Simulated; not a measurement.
# Al3GaN4: the band gap up the ladder of functionals

One table from this session's results is given with a row withheld; the runs are named, their logs left out.

Code: an electronic-structure code. PAW datasets, plane waves. Note: simulated data, non-magnetic, for a generated structure that need not be the stable one.

## Starting point

The cell was relaxed beforehand with r2SCAN.

The symmetry is R3m (No. 160, trigonal); a = 3.113 Å, c = 30.504 Å in the conventional setting, 10.66 Å³ an atom. Near Al stand 4 N at 1.88–1.90 Å; near Al stand 4 N at 1.89–1.90 Å; near Ga stand 4 N at 1.93–1.96 Å; near N stand 4 Al at 1.89–1.90 Å.

As a file:

```
CELL_PARAMETERS angstrom
1.55634 0.89855 10.16800
-1.55634 0.89855 10.16800
0.00000 -1.79710 10.16800
ATOMIC_POSITIONS crystal
Al 0.99906 0.99906 0.99906
Al 0.25002 0.25002 0.25002
Al 0.50080 0.50080 0.50080
Ga 0.75012 0.75012 0.75012
N 0.31209 0.31209 0.31209
N 0.56289 0.56289 0.56289
N 0.81424 0.81424 0.81424
N 0.06077 0.06077 0.06077
```

Set-up of the first run:

Input file input.yaml:

```yaml
crystal:
  lattice:
    - [1.5563381332, 0.8985522402, 10.1680008788]
    - [-1.5563381332, 0.8985522402, 10.1680008788]
    - [0.0, -1.7971044804, 10.1680008788]
  atoms:
    - { symbol: Al, position: [0.999064946, -0.000935054, -0.000935054] }
    - { symbol: Al, position: [0.2500161065, 0.2500161065, 0.2500161065] }
    - { symbol: Al, position: [0.5008046277, 0.5008046277, 0.5008046277] }
    - { symbol: Ga, position: [0.7501246302, 0.7501246302, 0.7501246302] }
    - { symbol: "N", position: [0.3120928137, 0.3120928137, 0.3120928137] }
    - { symbol: "N", position: [0.5628926853, 0.5628926853, 0.5628926853] }
    - { symbol: "N", position: [0.8142368059, 0.8142368059, 0.8142368059] }
    - { symbol: "N", position: [0.0607673846, 0.0607673846, 0.0607673846] }
kpoints:
  mp_grid: { grid: [10, 10, 10] }
  band_path:
    path:
      - [[0.0, 0.0, 0.0], [-0.5, -0.5, -0.5], [-0.5, -0.1718729074906, -0.8281270925094]]
      - [[-0.1718729074906, 0.1718729074906, -0.5], [-7.992051112774e-16, -6.931866218953e-16, -0.5], [0.0, 0.0, 0.0], [-8.862910071109e-16, 0.3359364537453, -0.3359364537453]]
      - [[-0.3359364537453, -6.652197129467e-16, -0.6640635462547], [-0.5, -3.308617560591e-16, -0.5], [0.0, 0.0, 0.0]]
    npoints: 10
hamiltonian:
  xc: pbe
scf:
  occupations: { method: fermi_dirac, width: 0.02 }
  n_extra_bands: 6
output:
  forces: true
  stress: true
  eigenvalues: true
```

On the command line:

```
> dft run input.yaml --threads 4 --pin off --max-ram 6451MiB --backend cpu --events-out ev --progress --plain --runs-dir out
```

Steps of the session up to this table: Band structure with PBE; Single point with r2SCAN; HSE06; Single point with PBE+SOC; PBE0.

One of the session's tables, all rows but one given; the rest of the session is left out.

| level | gap (eV) |
| --- | --- |
| PBE | 3.01 |
| r2SCAN | ? |
| HSE06 | 4.17 |
| PBE+SOC | 3.00 |
| PBE0 | 4.90 |

Q: Estimate the row for r2SCAN from the others.

**Answer.** gap (eV): 3.55. In the column «gap (eV)» it lies between PBE (3.01) and HSE06 (4.17).

Meshes: PBE 10×10×10, r2SCAN 10×10×10, HSE06 6×6×6, PBE+SOC 10×10×10, PBE0 6×6×6

The gap runs from 3.00 eV (PBE+SOC) to 4.90 eV (PBE0). Against HSE06, PBE is short by 1.16 eV, at 72 % of it, and r2SCAN 85 %. PBE0 lies 0.73 eV above HSE06, which differs from it by screening the long-range exchange.

Caveats from the session: Warnings in the runs' records: stress exchange threshold loose, stress scf threshold loose.

Time and hardware: 5 timed runs behind this (inputs of 8 atoms) took 7.6 s to 2.8 min of wall time each (median 46 s), on 4 threads of Arm Neoverse V2. Among them: PBE band structure, 7.6 s; r2SCAN single point, 20 s; HSE06 single point, 2.7 min; PBE0 single point, 2.8 min. Each time covers all that its run computed. The hosts were shared, so the times are rough. The program was a development build.
